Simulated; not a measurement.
AlB2P3 as one 6-atom ordering (Imm2) on the zincblende lattice at its r2SCAN geometry, run at 2 levels of theory. These are computed values for a spin-unpolarised cell that may be hypothetical; none is a measurement.

The HSE06 input:
```yaml
crystal:
  lattice:
    - [-1.693314161, 5.1466282364, 2.4661501192]
    - [1.693314161, -5.1466282364, 2.4661501192]
    - [1.693314161, 5.1466282364, -2.4661501192]
  atoms:
    - { symbol: B, position: [0.6747176285, 1.0027159573, 0.6720016712] }
    - { symbol: P, position: [0.4628807684, 0.2767317026, 0.1861490658] }
    - { symbol: B, position: [0.3307142861, 0.0027159573, 0.3279983288] }
    - { symbol: P, position: [0.0905826368, 0.2767317026, 0.8138509342] }
    - { symbol: Al, position: [0.0016231004, 0.0016231004, 0.0] }
    - { symbol: P, position: [0.6894815799, 0.1894815799, 0.5] }
kpoints:
  mp_grid: { grid: [6, 6, 6] }
  band_path:
    path:
      - [0.0, 0.0, 0.0]
      - [0.5, -0.5, 0.5]
      - [0.2770625984, -0.2770625984, 0.7229374016]
      - [-0.2770625984, 0.2770625984, 0.2770625984]
      - [0.3074028467, 0.3074028467, -0.3074028467]
      - [0.6925971533, -0.3074028467, 0.3074028467]
      - [0.0, 0.5, 0.0]
      - [0.25, 0.25, 0.25]
      - [0.5, 0.0, 0.0]
      - [0.0, 0.0, 0.5]
    npoints: 1
hamiltonian:
  xc: hse06
scf:
  occupations: { method: fixed }
  n_extra_bands: 5
output:
  forces: true
  stress: true
  eigenvalues: true
```

Main results, then, where recorded, the levels near the gap in eV from the Fermi energy (columns number the bands from 0), one row a point of the path (Γ, X, F₀, Σ₀, Λ₀, G₀, R, W, S, T):
```
Crystal: 6 atoms, lattice volume = 85.969 Å³
Symmetry: 4 space group operations
Space group: Imm2 (ITA 44)
```
```
Basis set: ecut = 420 eV, 1661 PW (Γ), FFT grids on a1+a2, a2+a3, a3
Bands: 17, of which v1, the nominal top of the filled ones, is band 12 counted from 1 (11 counted from 0)
k-points: 46 of 216 (time reversal used)
Exchange kernel: α = 0.2500, screened, ω = 0.2079 Å⁻¹, Wigner–Seitz truncation, v(0) = 1046.4833 eV·Å³, q-mesh 6×6×6
hybrid outer 1: dexx = +9.577e-3 eV, tail = 6.04e-6 eV
hybrid outer 2: dexx = +2.444e-7 eV, tail = 2.84e-9 eV, Δε = 1.05e-3 eV, ΔF = 1.65e-3 eV/Å
Free energy (F): -3120.517663 eV
Fermi energy:    7.917159 eV
--- Forces (eV/Å), atoms counted from 1 ---
  atom   1  B       0.00000      0.00019    -0.02508
  atom   2  P       0.00000      0.05200      0.06076
  atom   3  B       0.00000    -0.00019    -0.02508
  atom   4  P       0.00000    -0.05200      0.06076
  atom   5  Al      0.00000      0.00000      0.00695
  atom   6  P       0.00000      0.00000    -0.07829
--- Stress (GPa, compression-positive) ---
       -0.971933       0.000000       0.000000
        0.000000      -1.063219       0.000000
        0.000000       0.000000      -1.077372
  P = ⅓ Tr σ = -1.0375 GPa (-10.375 kbar)
```
```tsv
band_8	band_9	band_10	band_11	band_12	band_13	band_14
-2.813	-0.715	-0.690	0.000	2.289	2.953	3.638
-4.149	-2.445	-1.886	-0.176	1.360	1.685	4.035
-4.563	-4.043	-3.496	-2.560	1.514	2.236	2.496
-4.563	-4.043	-3.496	-2.560	1.514	2.236	2.496
-2.765	-2.068	-1.908	-0.513	1.684	2.948	3.246
-2.765	-2.068	-1.908	-0.513	1.684	2.948	3.246
-4.438	-4.093	-2.258	-1.947	3.029	3.853	4.341
-3.873	-3.566	-2.727	-2.613	3.567	3.763	3.956
-3.192	-2.916	-1.877	-0.636	2.566	2.850	3.965
-4.656	-4.210	-3.261	-3.137	1.164	1.775	3.990
```

The HSE06 gap is indirect, 1.16 eV (Γ to T), below the direct gap of 1.54 eV at X.

Task: Another run on the same cell gave
```
Basis set: ecut = 420 eV, 1661 PW (Γ), FFT grids on a1+a2, a2+a3, a3
Bands: 17, of which v1, the nominal top of the filled ones, is band 12 counted from 1 (11 counted from 0)
k-points: 46 of 216 (time reversal used)
hybrid outer 1: dexx = +1.573e-2 eV, tail = 1.44e-5 eV
hybrid outer 2: dexx = +1.466e-6 eV, tail = 7.06e-9 eV, Δε = 1.43e-3 eV, ΔF = 3.49e-3 eV/Å
Free energy (F): -3121.327595 eV
Fermi energy:    7.572884 eV
--- Forces (eV/Å), atoms counted from 1 ---
  atom   1  B       0.00000      0.00003    -0.02624
  atom   2  P       0.00000      0.04429      0.05733
  atom   3  B       0.00000    -0.00003    -0.02624
  atom   4  P       0.00000    -0.04429      0.05733
  atom   5  Al      0.00000      0.00000      0.00375
  atom   6  P       0.00000      0.00000    -0.06595
--- Stress (GPa, compression-positive) ---
       -1.075011       0.000000       0.000000
        0.000000      -1.161410       0.000000
        0.000000       0.000000      -1.189231
  P = ⅓ Tr σ = -1.1419 GPa (-11.419 kbar)
```
```tsv
band_8	band_9	band_10	band_11	band_12	band_13	band_14
-2.844	-0.711	-0.685	0.000	2.986	3.646	4.322
-4.203	-2.472	-1.900	-0.188	2.041	2.377	4.742
-4.607	-4.083	-3.528	-2.587	2.196	2.928	3.188
-4.607	-4.083	-3.528	-2.587	2.196	2.928	3.188
-2.791	-2.088	-1.923	-0.529	2.365	3.640	3.945
-2.791	-2.088	-1.923	-0.529	2.365	3.640	3.945
-4.487	-4.144	-2.278	-1.964	3.718	4.560	5.049
-3.917	-3.612	-2.756	-2.640	4.269	4.462	4.664
-3.223	-2.956	-1.893	-0.655	3.258	3.548	4.661
-4.700	-4.257	-3.297	-3.173	1.845	2.463	4.703
```
Which level of theory gave it?

Result: It is PBE0, judged by the exchange loop and the size of the gap (a near hybrid could fit too), on 6×6×6; the blocks that differ from the first input, but for the band path:
```yaml
hamiltonian:
  xc: pbe0
```
PBE0 gives an indirect gap of 1.84 eV, from Γ to T; the least direct gap is 2.23 eV at X. The mean pressure at these positions is -1.1 GPa, compression counted positive. The stress of a hybrid is loosely converged here.

Totals of different functionals can't be compared.

Wall times with 6 atoms in the input: PBE band structure, 12 s; PBE relaxation, 34 s; r2SCAN relaxation, 50 s; PBE0 single point, 3.5 min; HSE06 single point, 4 min. They ran on 4 threads of Intel Xeon at 2.7 GHz. Launch command: `dft run input.yaml --threads 4 --pin off --max-ram 6451MiB --backend cpu --events-out ev --progress --plain --runs-dir out`. Each time covers all that its run computed. The hosts were shared, so the times are rough. The program was a development build.
